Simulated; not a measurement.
**GdBi: relaxation of cell and atoms**

Method: DFT, PBE, PAW with the program's default frozen-core files, scalar-relativistic.

Command: `dft run input.yaml --threads 1 --pin off --max-ram 3072MiB --backend cpu --events-out ev --progress --plain --runs-dir out` The run took 26 s on 1 thread of Intel(R) Xeon(R) Platinum 8488C (Sapphire Rapids), with other jobs on the host.

```yaml
crystal:
  lattice:
    - [0.0, 3.2195088072, 3.2195088072]
    - [3.2195088072, 0.0, 3.2195088072]
    - [3.2195088072, 3.2195088072, 0.0]
  atoms:
    - { symbol: Gd, position: [0.0, 0.0, 0.0], spin: 7.0 }
    - { symbol: Bi, position: [0.5, 0.5, 0.5] }
magnetization:
  spin_polarized: true
kpoints:
  mp_grid: { grid: [11, 11, 11] }
scf:
  occupations: { method: fermi_dirac, width: 0.05 }
hamiltonian:
  xc: pbe
  pseudopotentials: { kind: paw }
output:
  forces: true
  stress: true
relax:
  f_tol: 0.005
  max_steps: 80
  cell: {}
```

Where the f shell is localised, expect the real compound to differ from this run without U.

No spin–orbit coupling, which matters for the heavy atoms here.

The run is spin-polarised from parallel moments and ends with 6.98 μB in the cell; other orders may lie lower.

The cell is built from the rocksalt type as a first guess.

The cutoff is 420 eV; energies and pressures of the walk include the program's estimate of the Pulay term.

Each frame lists the cell vectors (Å), then Cartesian positions (Å); symmetry keeps all forces zero. Free energies count from the first step, -21730.6334 eV.

The walk took 4 evaluations in all; steps that aren't listed are left out.

Step 1: E = 0.0 meV, P = -0.71 GPa

```
cell 0.0000 3.2195 3.2195 3.2195 0.0000 3.2195 3.2195 3.2195 0.0000
Gd    0.0000    0.0000    0.0000
Bi    3.2195    3.2195    3.2195
```

Step 2: E = -2.1 meV, P = 0.31 GPa

```
cell 0.0000 3.1968 3.1968 3.1968 0.0000 3.1968 3.1968 3.1968 0.0000
Gd    0.0000    0.0000    0.0000
Bi    3.1968    3.1968    3.1968
```

How does the relaxation end?

It converges, with a = 6.407 Å, b = 6.407 Å, c = 6.407 Å, α = 90.00°, β = 90.00°, γ = 90.00° (conventional cell, space group Fm-3m). The last solve (on a basis chosen afresh for the final cell, so its energy is not quite comparable) gives E = -2.2 meV, P = -0.01 GPa:
```
cell 0.0000 3.2036 3.2036 3.2036 0.0000 3.2036 3.2036 3.2036 0.0000
Gd    0.0000    0.0000    0.0000
Bi    3.2036    3.2036    3.2036
```
